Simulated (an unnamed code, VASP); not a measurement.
## Ta3Si in VASP and in the unnamed code

```xyz
8
Lattice="2.7730 1.6010 5.6004 -2.7730 1.6010 5.6004 0.0000 -3.2020 5.6004" Properties=species:S:1:pos:R:3 pbc="T T T"
Ta   -1.0007   -1.5785    9.4668
Ta   -0.8667    1.6558    9.4668
Ta    1.8673   -0.0773    9.4668
Ta    1.0007    1.5785    7.3343
Ta    0.8667   -1.6558    7.3343
Ta   -1.8673    0.0773    7.3343
Si    0.0000    0.0000   11.2214
Si    0.0000    0.0000    5.5797
```

Alike in both runs: functional PBE; k mesh 9 × 9 × 9; occupations gaussian, width 0.1 eV; no spin polarisation.

The unnamed code relaxed the structure, and its values are those at the end. VASP's run is a single point on that final structure, the one shown.

```csv
,VASP,unnamed code
version,VASP 6.6.1,unnamed code
potentials or method,"VASP PAW PBE potentials, release 64 (Ta_pv, Si)","scalar-relativistic, plane waves, PAW"
plane-wave cutoff (eV),520,420
valence electrons in the cell,74,86
```

VASP gave:

* gap on the k mesh at the Fermi level (eV): none
* pressure (GPa): 0.1
* rms of the force components (eV/Å): 0.009

Problem. Which values does the unnamed code return?

Solution. gap on the k mesh at the Fermi level (eV): none; pressure (GPa): 0.0; rms of the force components (eV/Å): 0.001.

A gap of «none» marks a metal or a gap that the smearing closes. The two sets of potentials don't hold the same shells in valence.

The runs have no spin-orbit coupling, so splittings on Ta are missing.
